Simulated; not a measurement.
Runs of the program on CrN. The structure is cubic, space group Pm-3m (No. 221). Conventional cell: a = 2.606 Å, b = 2.606 Å, c = 2.606 Å, α = 90.00°, β = 90.00°, γ = 90.00°. Around Cr (site symmetry m-3m) lie 8 N at 2.26 Å. Around N (site symmetry m-3m) lie 8 Cr at 2.26 Å. The cell comes from a database or a generator and needn't be the stable form of this composition.

```tsv
task	level	cell	points for each segment of the path	gap on the mesh (eV)	pressure (GPa)	moment (μB)	relaxed volume (Å³/atom)
band structure	HSEsol	as given	4	none	-45.8	0.89	-
band structure	HSE03	as given	4	none	-37.5	0.89	-
single point	PBEsol0	as given	-	none	-46.5	0.89	-
relaxation of cell and atoms	HSEsol	relaxed	-	none	0.0	0.89	(a)
relaxation of cell and atoms	PBEsol0	relaxed	-	none	0.0	0.89	7.41
relaxation of cell and atoms	HSE03	relaxed	-	none	0.0	0.89	7.61
```

Alike in all rows: potentials or basis built-in PAW; spin collinear, ferromagnetic start; k mesh 5 × 5 × 5; cutoff (eV) 420; smearing fermi-dirac 0.05 eV; the mesh is coarse, so values aren't converged.

**Question.** Estimate the missing entries.

**Answer.** (a) 7.42.

Caveats: all runs use coarse meshes; the magnetic or orbital state may not be the lowest; a cell with one magnetic atom can't hold antiferromagnetic order, which such compounds often take; the PAW data sets come from PBE, with cores solved anew for the run's functional, which leaves a small shift of forces and pressure; the pressure on the cell as given is tens of GPa (some runs); the thresholds are loose for stress (some runs); the plane-wave basis is chosen anew once the cell has moved, so the energies of steps on either side of that aren't comparable (some runs); the volume moved by over 15 % (some runs).

A gap of «none» marks a metal or a gap under the smearing width.

Wall time of the runs with 2 atoms in the input: PBEsol0 single point, 25 s; HSEsol band structure, 26 s; HSE03 band structure, 47 s; HSEsol cell relaxation, 62 s; PBEsol0 cell relaxation, 94 s; HSE03 cell relaxation, 1.7 min. They ran on one NVIDIA H100 GPU, with 2 threads of AMD EPYC 7R13 (Zen 3). Each time covers all that its run computed. The hosts were shared, and the program was a development build.
